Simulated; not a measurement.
All numbers below come from an electronic-structure code, DFT PBE, scalar-relativistic, plane waves, PAW. All cells share a 420 eV cutoff and Γ-centred k meshes spaced at most about 0.3 Å⁻¹ (about 0.25 or finer for metals, 2π included). Cells run with spin keep no moment; the others have no spin polarisation.

Each guess is relaxed in cell and atoms at zero pressure, on a coarse mesh first where it starts far from rest and then on a converged one. The steps can't lower the symmetry of the start, but it can rise. Energies are static (0 K, no zero-point motion).

Two unrelaxed guesses for AlGa3N2:

A.

```
CELL_PARAMETERS angstrom
3.15991 0.00000 0.00000
0.00000 3.15991 0.00000
0.00000 0.00000 10.56297
ATOMIC_POSITIONS crystal
Al 0.50000 0.50000 0.50000
Ga 0.00000 0.00000 0.00000
Ga 0.00000 0.00000 0.71455
Ga 0.00000 0.00000 0.28545
N 0.50000 0.50000 0.84736
N 0.50000 0.50000 0.15264
```

B.

```
CELL_PARAMETERS angstrom
2.63925 1.52377 4.11136
-2.63925 1.52377 4.11136
0.00000 -3.04754 4.11136
ATOMIC_POSITIONS crystal
Al 0.00000 0.00000 0.00000
Ga 0.00000 0.50000 0.00000
Ga 0.50000 0.00000 0.00000
Ga 0.00000 0.00000 0.50000
N 0.62776 0.62776 0.62776
N 0.37224 0.37224 0.37224
```

**Question.** Where do they end, and which end is lower?

**Answer.** A ends lower, by 0.73 eV/atom. A: P4/mmm at 17.6 Å³/atom → P4/mmm at 14.1 Å³/atom; B: R-3m at 16.5 Å³/atom → R-3m at 20.4 Å³/atom. Counting N atoms around Al and Ga (those within 1.25 times the shortest such distance or 1.15 times the sum of covalent radii; the shortest distance is added where it is long for a bond; a slash parts the counts of unlike sites), the end of A has Al 2, Ga 4/8 from 3.8 Å and the end of B has Al 8 from 3.4 Å, Ga 2. End of A. Conventional cell: a = 2.899 Å, c = 10.093 Å. Al has 2 N at 1.88 Å; Ga on a site of symmetry 4/mmm has 2 Ga at 2.56 Å and 4 Ga at 2.90 Å; N has 1 Al at 1.88 Å and 4 Ga at 2.14 Å; 1 more site not described. End of B. Conventional cell: a = 5.490 Å, c = 14.056 Å. Al is surrounded by 6 Ga at 2.83 Å and 8 N at 3.38–3.52 Å; around Ga lie 2 N at 1.97 Å, 4 Ga at 2.74 Å and 2 Al at 2.83 Å; N is surrounded by 3 Ga at 1.97 Å and 4 Al at 3.38–3.52 Å.

Ends held by symmetry can be saddle points. Neither end is the lowest form computed: that has space group P3m1 (No. 156) and lies 0.62 eV/atom below the better end. Even the lowest of the cells shown lies +0.16 eV/atom against the elements. Some types were kept out of the candidates beforehand, so the set may lack a known form.
